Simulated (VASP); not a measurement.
# VASP 6.6.1 run: Be$_{2}$C

INCAR

```
NSW = 0
ISMEAR = -1
ADDGRID = .TRUE.
NBANDS = 11
EDIFF = 1E-7
LCHARG = .FALSE.
IBRION = -1
LASPH = .TRUE.
LREAL = .FALSE.
NELM = 120
ENCUT = 520
ISIF = 2
SIGMA = 0.02
GGA = AM
PREC = Accurate
LWAVE = .FALSE.
```

KPOINTS

```
KPOINTS created by Atomic Simulation Environment
0
Gamma
10 10 10
0 0 0
```

POSCAR

```
C  Be
 1.0000000000000000
     0.0432097128000000    2.2036953512999999    2.2036953512999999
     2.2036953512999999    0.0432097128000000    2.2036953512999999
     2.2036953512999999    2.2036953512999999    0.0432097128000000
 C   Be
   1   2
Cartesian
  0.0000000000000000 -0.0000000000000000  0.0000000000000000
  1.1174091564443407  1.1174091564443407  1.1174091564443407
  3.3331912589556589  3.3331912589556585  3.3331912589556585
```

The recommended PBE PAW datasets give the neutral cell 8 valence electrons.

Command

```
mpirun -np 1 vasp_std
```

OSZICAR

```
N       E                     dE             d eps       ncg     rms          rms(c)
DAV:   1     0.295850626560E+01    0.29585E+01   -0.38924E+03  2552   0.664E+02
DAV:   2    -0.182145522084E+02   -0.21173E+02   -0.19616E+02  3407   0.119E+02
DAV:   3    -0.189779089226E+02   -0.76336E+00   -0.76037E+00  3364   0.174E+01
DAV:   4    -0.189815113697E+02   -0.36024E-02   -0.36016E-02  2992   0.139E+00
DAV:   5    -0.189815278240E+02   -0.16454E-04   -0.16454E-04  3267   0.830E-02    0.512E+00
DAV:   6    -0.180579374639E+02    0.92359E+00   -0.28417E+00  2699   0.779E+00    0.211E+00
DAV:   7    -0.180200533086E+02    0.37884E-01   -0.16538E-01  3143   0.264E+00    0.125E+00
DAV:   8    -0.180128422795E+02    0.72110E-02   -0.10251E-02  2843   0.101E+00    0.232E-01
DAV:   9    -0.180126491431E+02    0.19314E-03   -0.45145E-04  3122   0.123E-01    0.135E-01
DAV:  10    -0.180126759802E+02   -0.26837E-04   -0.20567E-04  2930   0.835E-02    0.101E-02
DAV:  11    -0.180126777474E+02   -0.17672E-05   -0.12599E-05  2997   0.212E-02    0.279E-03
DAV:  12    -0.180126780202E+02   -0.27281E-06   -0.53425E-07  3048   0.554E-03    0.734E-04
DAV:  13    -0.180126780818E+02   -0.61682E-07   -0.27050E-08  1588   0.118E-03
   1 F= -.18012678E+02 E0= -.18012678E+02  d E =-.210181E-10
```

From OUTCAR

```
k-points           NKPTS =    116   k-points in BZ     NKDIM =    116   number of bands    NBANDS=     11

   NELECT =       8.0000    total number of electrons

   dimension x,y,z NGX =    24 NGY =   24 NGZ =   24
   dimension x,y,z NGXF=    48 NGYF=   48 NGZF=   48

  energy-cutoff  :      520.00
  volume of cell :       20.77
      direct lattice vectors                 reciprocal lattice vectors
     0.043209713  2.203695351  2.203695351    -0.233676336  0.229182561  0.229182561
     2.203695351  0.043209713  2.203695351     0.229182561 -0.233676336  0.229182561
     2.203695351  2.203695351  0.043209713     0.229182561  0.229182561 -0.233676336

 k-points in reciprocal lattice and weights: KPOINTS created by Atomic Simulation Env
   0.00000000  0.00000000  0.00000000       0.001
   0.10000000  0.00000000  0.00000000       0.006
   0.20000000  0.00000000  0.00000000       0.006
   0.30000000  0.00000000  0.00000000       0.006
   0.40000000  0.00000000  0.00000000       0.006
   0.50000000  0.00000000  0.00000000       0.003
   0.10000000  0.10000000  0.00000000       0.006
   0.20000000  0.10000000  0.00000000       0.012
   ...

 E-fermi :   7.8724

 k-point     1 :       0.0000    0.0000    0.0000
  band No.  band energies     occupation
      1      -7.3633      2.00000
      2       7.4284      2.00000
      3       7.5101      2.00000
      4       7.5101      2.00000
      5      11.0093      0.00000
      6      11.7176      0.00000
      7      11.7176      0.00000
      8      14.0624      0.00000
      9      20.2087      0.00000
     10      20.4236      0.00000
     11      20.4236      0.00000

 k-point     2 :       0.1000    0.0000    0.0000
  band No.  band energies     occupation
      1      -7.2034      2.00000
      2       6.2249      2.00000
      3       7.1241      2.00000
      4       7.1927      2.00000
      5      11.4693      0.00000
      6      12.1637      0.00000
      7      12.4410      0.00000
      8      14.4730      0.00000
      9      19.1512      0.00000
     10      19.4189      0.00000
     11      20.7874      0.00000

 k-point     3 :       0.2000    0.0000    0.0000
  band No.  band energies     occupation
      1      -6.7297      2.00000
      2       3.9327      2.00000
      3       6.5448      2.00000
      4       6.5800      2.00000
      5      12.2325      0.00000
      6      12.8825      0.00000
      7      13.2546      0.00000
      8      15.4303      0.00000
      9      18.1538      0.00000
     10      18.5944      0.00000
     11      21.8335      0.00000

 k-point     4 :       0.3000    0.0000    0.0000
  band No.  band energies     occupation
      1      -5.9702      2.00000
      2       1.6581      2.00000
      3       6.0402      2.00000
      4       6.0577      2.00000
      5      12.4737      0.00000
      6      12.9747      0.00000
      7      13.7266      0.00000
      8      16.2557      0.00000
      9      18.6454      0.00000
     10      19.2821      0.00000
     11      23.0235      0.00000

 k-point     5 :       0.4000    0.0000    0.0000
  band No.  band energies     occupation
      1      -5.0398      2.00000
      2      -0.2347      2.00000
      3       5.6987      2.00000
      4       5.7617      2.00000
      5      12.2092      0.00000
      6      12.6541      0.00000
      7      14.0687      0.00000
      8      16.7798      0.00000
      9      20.2076      0.00000
     10      20.9995      0.00000
     11      23.8674      0.00000

 ...

  Total       -0.8061851     -0.8061851     -0.8061851     -0.4603024     -0.4603024     -0.4603024
  in kB      -62.1761701    -62.1761701    -62.1761701    -35.5003319    -35.5003319    -35.5003319
  external PRESSURE =     -62.1761701 kB  Pullay stress =       0.0000000 kB

 POSITION                                       TOTAL-FORCE (eV/Angst)
 -----------------------------------------------------------------------------------
      0.00000      0.00000      0.00000        -0.000000     -0.000000     -0.000000
      1.11741      1.11741      1.11741        -0.022062     -0.022062     -0.022062
      3.33319      3.33319      3.33319         0.022062      0.022062      0.022062
 -----------------------------------------------------------------------------------
    total drift:                               -0.000000     -0.000000     -0.000000

  FREE ENERGIE OF THE ION-ELECTRON SYSTEM (eV)
  ---------------------------------------------------
  free  energy   TOTEN  =       -18.0126780818 eV

  energy  without entropy=      -18.0126780818  energy(sigma->0) =      -18.01267808
```

It converged. Results: gap between bands v and c on the k mesh 0.98 eV; least direct gap on the k mesh 3.50 eV; pressure -6.2 GPa; largest force 0.04 eV/Å. Band v is the last that the valence electrons fill when counted band by band, and c is the next.

On sound settings PBE gives a gap of 1.11 eV on its mesh and a pressure of -4.1 GPa for the intended cell.

The run took about 19 s on one core of a shared host (Intel Xeon Platinum 8488C) and held 0.19 GiB at most.
